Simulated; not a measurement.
**YTe (rocksalt): bands and what follows from them**

Aim: the bands of YTe (rocksalt) near the Fermi level, with what follows from them: the Fermi surface and transport coefficients.

Method: DFT PBE, scalar-relativistic, plane waves, PAW.

2 further runs of the same task are left out: 2 set aside as unsound or not needed.

## 1. The system as given

It takes space group Fm-3m (No. 225, cubic). Conventional cell: a = 6.095 Å, b = 6.095 Å, c = 6.095 Å, α = 90.00°, β = 90.00°, γ = 90.00°. Around Y (site symmetry m-3m) lie 6 Te at 3.05 Å. Te (site symmetry m-3m) is surrounded by 6 Y at 3.05 Å.

Coordinates:

```
CELL_PARAMETERS angstrom
0.00000 3.04750 3.04750
3.04750 0.00000 3.04750
3.04750 3.04750 0.00000
ATOMIC_POSITIONS crystal
Y 0.50000 0.50000 0.50000
Te 0.00000 0.00000 0.00000
```

The cell is the measured one, not relaxed. An earlier run on this cell at PBE gave 2.38 GPa at 28.303 Å³/atom (10×10×10 mesh), metallic.

## 2. Bands on a fine mesh, Fermi surface

Input file input.yaml:

```yaml
crystal:
  lattice:
    - [0.0, 3.0474995183, 3.0474995183]
    - [3.0474995183, 0.0, 3.0474995183]
    - [3.0474995183, 3.0474995183, 0.0]
  atoms:
    - { symbol: "Y", position: [0.5, 0.5, 0.5] }
    - { symbol: Te, position: [0.0, 0.0, 0.0] }
basis:
  ecutwfc: 420
  ecutrho_ratio: 4
kpoints:
  mp_grid: { grid: [10, 10, 10] }
hamiltonian:
  xc: pbe
scf:
  occupations: { method: gaussian, width: 0.05 }
output:
  forces: true
  stress: true
  eigenvalues: true
  eigenstates:
    nscf_kmesh: { grid: [18, 18, 18] }
    de_dk: true
    e_range: [-2.5, 2.5]
  write_density: true
  write_potential: true
  elf: true
  volumetric_format: npy
```

Run with:

```bash
dft run input.yaml --threads 4 --pin off --max-ram 9216MiB --backend cpu --events-out ev --progress --plain --runs-dir out
```

Log:

```text
Warning: RAYON_NUM_THREADS=4 ignored (pool sized by the plan → 4); use --threads N
Engine: dft, x86_64-unknown-linux-gnu
Pseudopotentials: kind: paw
Pseudopotential: Y, paw, valence charge 11, recommended cutoff 420 eV (normal), Y.paw
Pseudopotential: Te, paw, valence charge 16, recommended cutoff 420 eV (normal), Te.paw
Functional definition: PBE
  parameter kappa = 0.804
  parameter beta = 0.06672455060314922
  exchange = pbe_x(kappa = kappa, mu = beta*pi^2/3)
  correlation = pbe_c(beta = beta)
Crystal: 2 atoms, lattice volume = 56.606 Å³
Basis set: ecut = 420 eV, 1067 PW (Γ), exchange–correlation on 60×60×60 points (8 copies of the dense FFT grid, shifted against one another)
Bands: 18, of which v1, the nominal top of the filled ones, is band 14 counted from 1 (13 counted from 0)
Symmetry: 48 space group operations
Space group: Fm-3m (ITA 225), of the structure as read, at distance tolerance 3.8e-5 Å
k-points: 47 of 1000
Non-local potential: Y, projectors of the file, l = 0: 3, l = 1: 2, l = 2: 2, l = 3: 1
Non-local potential: Te, projectors of the file, l = 0: 2, l = 1: 2, l = 2: 2, l = 3: 2
PAW form: soft (Blöchl's): semilocal exchange-correlation on the pseudo side does not see the compensation charge
PAW one-centre angular grid: Y, 590 points (default); XC on 64 Gauss nodes
PAW one-centre angular grid: Te, 590 points (default); XC on 64 Gauss nodes
Initial density: superposition of atomic densities (neutral atoms: chi_scale 0, normalization atom), corrected by the library's trained network
Initial wavefunctions: pseudopotential atomic-orbital guess
Functional: x = pbe(κ = 0.804, μ = 0.2195149727645171), c = pbe(β = 0.06672455060314922)
SCF iter   1: F=—  HF=-10831.255047 eV  |F-HF|=—  |Δ(HF+E_count)|=         —  Δρ=1.22e-3  dr2=1.22e-3  ethr=1.77e-3  ⟨swp⟩=6.0  Hψ=4403  notcnv=0
preconditioner: auto → none  [insulator: Δε(μ)=0.144 eV  Ē_g=7.658 eV  σ=0.050 eV  W_gap=0.92  n_scr=14 (ndim 8)  ℏωp=14.8 eV  f_vac=0.000  D(μ)=0.29/eV (n_scr^D=0)  ε∞_Penn≈4.7]
SCF iter   2: F=—  HF=-10831.253751 eV  |F-HF|=—  |Δ(HF+E_count)|=   1.30e-3  Δρ=5.05e-4  dr2=1.10e-4  ethr=4.50e-6  ⟨swp⟩=2.0  Hψ=1859  notcnv=0
SCF iter   3: F=—  HF=-10831.253790 eV  |F-HF|=—  |Δ(HF+E_count)|=   3.94e-5  Δρ=1.65e-4  dr2=8.82e-6  ethr=4.07e-7  ⟨swp⟩=3.0  Hψ=1490  notcnv=0
SCF iter   4: F=—  HF=-10831.253799 eV  |F-HF|=—  |Δ(HF+E_count)|=   8.49e-6  Δρ=4.15e-5  dr2=5.91e-7  ethr=3.27e-8  ⟨swp⟩=3.0  Hψ=1445  notcnv=0
SCF iter   5: F=—  HF=-10831.253801 eV  |F-HF|=—  |Δ(HF+E_count)|=   2.13e-6  Δρ=5.41e-6  dr2=1.91e-8  ethr=2.19e-9  ⟨swp⟩=2.0  Hψ=1046  notcnv=0
SCF iter   6: F=—  HF=-10831.253801 eV  |F-HF|=—  |Δ(HF+E_count)|=  7.77e-10  Δρ=1.77e-6  dr2=1.48e-9  ethr=7.08e-11  ⟨swp⟩=2.0  Hψ=1427  notcnv=0
SCF iter   7: F=—  HF=-10831.253801 eV  |F-HF|=—  |Δ(HF+E_count)|=  9.11e-10  Δρ=3.34e-7  dr2=4.05e-11  ethr=5.48e-12  ⟨swp⟩=2.0  Hψ=1048  notcnv=0
SCF iter   8: F=-10831.253801 eV  HF=-10831.253801 eV  |F-HF|=0.00e0  |Δ(HF+E_count)|=  4.00e-11  Δρ=2.85e-8  dr2=2.58e-13  ethr=1.00e-12  ⟨swp⟩=7.4  Hψ=3797  notcnv=0
SCF 1 converged in 8 iterations: F = -10831.253801 eV  dr2 = 2.58e-13
NSCF: frozen V_eff on 195 k-points
SCF converged after 8 iterations
Free energy (F): -10831.253801 eV
Harris-Foulkes:  -10831.253801 eV  (|F-HF|=0.00e0)
Internal energy: -10831.253440 eV  (E = F + TS)
E sigma→0 (E₀):  -10831.253620 eV
Entropy (-TS):   -0.000361 eV (-0.180 meV/atom)
Fermi energy:    12.404162 eV
--- Per-component energies (eV) ---
  E_band       = -327.480252
  E_kinetic    = 488.861003
  E_local      = -1738.482825  (includes V_loc(G=0)·N_el)
  E_nonlocal   = -259.767223
  E_hartree    = 961.222037
  E_xc         = -299.482008
  E_vxc        = -305.884282  (∫ρ·V_xc dr)
  E_paw        = -7488.674501  (= ΣΔE_a)
  E_vpaw       = -434.650808  (= ΣTr[D̂ρ^β])
  E_aug_tail   = -0.000202  (compensation charges beyond the density's cutoff)
  E_ewald      = -2494.929721
  E_smearing   = -0.000361  (= −TS)
  E_closure    = 0.000000  (closes the sum)
  Σ components = -10831.253801   (vs F -10831.253801, Δ=0.00e0)
--- Forces (eV/Å), atoms counted from 1 ---
  atom   1  Y      0.00000000    -0.00000000     0.00000000
  atom   2  Te    -0.00000000     0.00000000    -0.00000000
  max |Σ_I F_I| component: 3.66e-29 eV/Å
--- Stress (GPa, compression-positive) ---
        2.380326       0.000000      -0.000000
        0.000000       2.380326       0.000000
        0.000000      -0.000000       2.380326
  P = ⅓ Tr σ = 2.3803 GPa (23.803 kbar)
--- Band table (eV; the first three rows and the last of 47) ---
  k-point 0: bands = ["-31.4206", "-25.5367", "-25.5367", "-25.5089", "-25.5089", "-25.5089", "-11.4218", "-11.4218", "-11.4218", "-0.9202", "10.1272", "10.1272", "10.1272", "12.0902", "12.0902", "12.0902", "12.6950", "12.6950"]
  k-point 1: bands = ["-31.4200", "-25.5368", "-25.5368", "-25.5088", "-25.5088", "-25.5088", "-11.4357", "-11.4221", "-11.4221", "-0.8303", "9.4155", "9.7716", "9.7716", "12.2564", "12.2564", "12.2692", "13.1792", "13.1792"]
  k-point 2: bands = ["-31.4183", "-25.5370", "-25.5370", "-25.5087", "-25.5085", "-25.5085", "-11.4717", "-11.4226", "-11.4226", "-0.5816", "8.1930", "9.1525", "9.1525", "12.4541", "12.6344", "12.6344", "14.2751", "14.2751"]
  k-point 46: bands = ["-31.4130", "-25.5366", "-25.5343", "-25.5085", "-25.5077", "-25.5067", "-11.5055", "-11.4861", "-11.4664", "0.0626", "7.4973", "7.8457", "7.9162", "12.4679", "13.7873", "13.8321", "14.9199", "14.9859"]
--- Fermi surface from the table of eigenstates, both spin states counted (twice the sheets' area in a run without spin) ---
  How far the three rows differ hints at the mesh's error and does not bound it.
  reading                E - E_F (eV)   area (Å⁻²)  resistivity times mean free path along x, y, z (Ω·m²), under one mean free path over the surface
  by tetrahedra               -0.0215       25.743  1.1876e-15  1.1876e-15  1.1876e-15
  by the states' slopes       -0.0349       24.425  1.2516e-15  1.2516e-15  1.2516e-15
  on every second point       -0.0064       24.666  1.2394e-15  1.2394e-15  1.2394e-15
```

It took 2.6 s on 4 threads of Intel Xeon Platinum 8259CL at 2.50GHz (Skylake/Cascade Lake), shared host; peak memory 0.47 GiB.

In short: volume 28.303 Å³/atom, pressure 2.38 GPa, metallic.

Bands that cross the Fermi level on the 18×18×18 mesh (edges cut at 2.5 eV from it):

```csv
spin,band,lowest (eV),highest (eV)
both,14,-1.97,1.53
both,15,-0.31,2.11
both,16,-0.31,2.19
```

Axes a, b and c in the maps are those of this run's conventional cell (a, b, c = 6.095, 6.095, 6.095 Å).

Density in a lattice plane of the grid's cell (edges 6.09 and 6.09 Å, at 0.000 of the third edge), which holds Y and Te.

Ten even steps from ' ' (0.08 e/Å³) to '@' (17.58 e/Å³):
```
**++::              ..........              ::++
::..                  ......                  ..
                                                
                                                
                                                
                                                
                                                
....                  ..::..                  ..
......              ::++**++::              ....
......              --##@@##--              ....
......              ::++**++::              ....
....                  ..::..                  ..
                                                
                                                
                                                
                                                
                                                
::..                  ......                  ..
**++::              ..........              ::++
@@##--              ..........              --##
```
Columns run along the first of these edges and rows up along the second, over one cell in 24 and 20 even steps from the bottom left corner. Atoms in the plane (fractional): Y at (0.00, 0.50), Y at (0.50, 0.00), Te at (0.00, 0.00), Te at (0.50, 0.50).

ELF in the same plane.

Ten even steps from '0' (0.02) to '9' (0.84):
```
002567414998789941476520
234677312699999621377643
666776310146764101367766
777764211111111111246777
444332223344444332223344
111111246777777764211111
764101367766666776310146
999621377643234677312699
789941476520002567414998
369941476410401467414996
789941476520002567414998
999621377643234677312699
764101367766666776310146
111111246777777764211111
444332223344444332223344
777764211111111111246777
666776310146764101367766
234677312699999621377643
002567414998789941476520
401467414996369941476410
```
Columns run along the first of these edges and rows up along the second, over one cell in 24 and 20 even steps from the bottom left corner. Atoms in the plane (fractional): Y at (0.00, 0.50), Y at (0.50, 0.00), Te at (0.00, 0.00), Te at (0.50, 0.50).

Both are smooth fields of the valence electrons: close to the nuclei they are not physical.

Maxima of ELF outside the ion cores: 0.68 beside Te, off the lines to its neighbours, 1.3 Å from Te.

## 3. States of the whole zone by energy, transport at constant relaxation time

input.yaml, as its differences from that of step 2:

```diff
@@ -21,9 +21,2 @@
   eigenvalues: true
-  eigenstates:
-    nscf_kmesh: { grid: [18, 18, 18] }
-    de_dk: true
-    e_range: [-2.5, 2.5]
-  write_density: true
-  write_potential: true
-  elf: true
-  volumetric_format: npy
+  states_by_energy: { minimum_broadening: 0.025 }
```

Run with:

```bash
dft run input.yaml --threads 4 --pin off --max-ram 9216MiB --backend cpu --events-out ev --progress --plain --runs-dir out
```

Log, cut to the lines that bear on the results:

```text
Warning: RAYON_NUM_THREADS=4 ignored (pool sized by the plan → 4); use --threads N
[...]
[... 4 set-up lines as earlier in the session ...]
[...]
Crystal: 2 atoms, lattice volume = 56.606 Å³
Basis set: ecut = 420 eV, 1067 PW (Γ), exchange–correlation on 60×60×60 points (8 copies of the dense FFT grid, shifted against one another)
Bands: 18, of which v1, the nominal top of the filled ones, is band 14 counted from 1 (13 counted from 0)
[... 2 set-up lines as earlier in the session ...]
k-points: 47 of 1000
[...]
SCF iter   1: F=—  HF=-10831.255047 eV  |F-HF|=—  |Δ(HF+E_count)|=         —  Δρ=1.22e-3  dr2=1.22e-3  ethr=1.77e-3  ⟨swp⟩=6.0  Hψ=4403  notcnv=0
[...]
SCF iter   6: F=-10831.253801 eV  HF=-10831.253801 eV  |F-HF|=3.38e-10  |Δ(HF+E_count)|=  7.57e-10  Δρ=1.77e-6  dr2=1.48e-9  ethr=7.08e-11  ⟨swp⟩=3.5  Hψ=3480  notcnv=0
[...]
NSCF: frozen V_eff on 8 k-points
SCF converged after 6 iterations
Free energy (F): -10831.253801 eV
[...]
E sigma→0 (E₀):  -10831.253620 eV
Entropy (-TS):   -0.000361 eV (-0.180 meV/atom)
Fermi energy:    12.404159 eV
[...]
--- Forces (eV/Å), atoms counted from 1 ---
  atom   1  Y      0.00000000    -0.00000000     0.00000000
  atom   2  Te    -0.00000000     0.00000000     0.00000000
[...]
--- Stress (GPa, compression-positive) ---
        2.380303       0.000000      -0.000000
        0.000000       2.380303      -0.000000
       -0.000000      -0.000000       2.380303
  P = ⅓ Tr σ = 2.3803 GPa (23.803 kbar)
--- Band table (eV; the first three rows and the last of 47) ---
  k-point 0: bands = ["-31.4207", "-25.5367", "-25.5367", "-25.5088", "-25.5088", "-25.5088", "-11.4219", "-11.4219", "-11.4219", "-0.9201", "10.1272", "10.1272", "10.1272", "12.0902", "12.0902", "12.0902", "12.6949", "12.6949"]
[...]
```

Wall time 65 s (4 threads of Intel Xeon Platinum 8259CL at 2.50GHz (Skylake/Cascade Lake), shared host); peak memory 1 GiB.

Result: volume 28.303 Å³/atom, pressure 2.38 GPa, a metal on this mesh.

A script then sums the file of states by energy over Fermi windows, for rigid-band transport at a constant relaxation time τ. Negative carriers are holes, and the chemical potential counts from the run's Fermi level:

```csv
T (K),electrons added (10¹⁹ cm⁻³),chemical potential (eV),σ/τ xx (10²⁰/Ω m s),Seebeck xx (μV/K),Lorenz xx (10⁻⁸ V²/K²)
300,0,-0.030,6.91,-4,2.44
300,1,-0.030,6.91,-4,2.44
300,-1,-0.031,6.9,-4,2.44
300,10,-0.026,6.93,-4,2.44
300,-10,-0.035,6.89,-4,2.44
300,100,0.018,7.09,-4,2.44
300,-100,-0.080,6.71,-4,2.44
600,0,-0.032,6.89,-8,2.42
600,1,-0.032,6.89,-8,2.42
600,-1,-0.033,6.89,-8,2.42
600,10,-0.027,6.91,-8,2.42
600,-10,-0.037,6.87,-8,2.42
600,100,0.016,7.07,-8,2.43
600,-100,-0.082,6.69,-9,2.42
900,0,-0.036,6.86,-13,2.40
900,1,-0.035,6.86,-13,2.40
900,-1,-0.036,6.86,-13,2.40
900,10,-0.031,6.88,-13,2.40
900,-10,-0.041,6.84,-13,2.40
900,100,0.013,7.05,-12,2.41
900,-100,-0.085,6.66,-14,2.40
```

## 4. Results

| quantity | value |
| --- | --- |
| Fermi-surface area, spins summed | 25.74 Å⁻² |
| resistivity × mean free path, xx and zz | 1.19, 1.19 × 10⁻¹⁵ Ω m² |
| largest S²σ/τ along x | at 900 K with 100 × 10¹⁹ cm⁻³ holes, S = -14 μV/K |

What this shows: On the fine mesh the Fermi surface has sheets from 3 bands. Among the cases computed, S²σ/τ along x is largest at 900 K for hole doping of 100 × 10¹⁹ cm⁻³. That is the edge of the range tried, not a located peak. Spin polarisation wasn't allowed in this run. Spin–orbit coupling is left out, though the cell holds Te; it can open a gap where p bands cross.
